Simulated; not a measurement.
Computed with DFT PBE, scalar-relativistic, plane waves, PAW. Settings: cutoff 420 eV, Γ-centred meshes spaced at most about 0.3 Å⁻¹, and about 0.25 Å⁻¹ or finer for metals (2π included), Gaussian smearing. No spin polarisation.

All energies are static (0 K, no zero-point motion).

Compare these two cells of Li2AlO2, each relaxed at this level.

A.

Space group R-3m:H (No. 166). a = 2.832 Å, b = 2.832 Å, c = 22.694 Å, α = 90.00°, β = 90.00°, γ = 120.00°
| atom | site | symmetry | x | y | z |
| --- | --- | --- | --- | --- | --- |
| Li | 6c | 3m | 0.6667 | 0.3333 | 0.7724 |
| Al | 3a | -3m | 0.0000 | 0.0000 | 0.0000 |
| O | 6c | 3m | 0.3333 | 0.6667 | 0.9547 |

B.

Space group Immm (No. 71). a = 2.752 Å, b = 4.057 Å, c = 9.046 Å, α = 90.00°, β = 90.00°, γ = 90.00°
```csv
atom,site,symmetry,x,y,z
Li,4i,mm2,0.5000,0.5000,0.8036
Al,2a,mmm,0.0000,0.0000,0.0000
O,4j,mm2,0.5000,0.0000,0.8586
```

Problem. Which would you expect to be lower, and how large is the difference?

Solution. A is lower, by 129 meV/atom. A has space group R-3m (No. 166), 10.5 Å³/atom and no gap on its mesh; B has space group Immm (No. 71), 10.1 Å³/atom and no gap. Counting O atoms around Al and Li (those within 1.25 times the shortest such distance or 1.15 times the sum of covalent radii), A has Li 3, Al 6 and B has Li 4, Al 4. The lower one is the more open, so pressure narrows the difference. Both come from invented guesses. The lowest form computed isn't among them: it has space group P-3m1 (No. 164), 10.4 Å³/atom and lies 9 meV/atom below the best shown.

In R-3m, Immm an odd number of electrons in the primitive cell allows no gap without spin; a larger cell or a magnetic state could open one. Cells relaxed within their symmetry can be saddle points. Some types were kept out of the candidates beforehand, so the set may lack a known form.
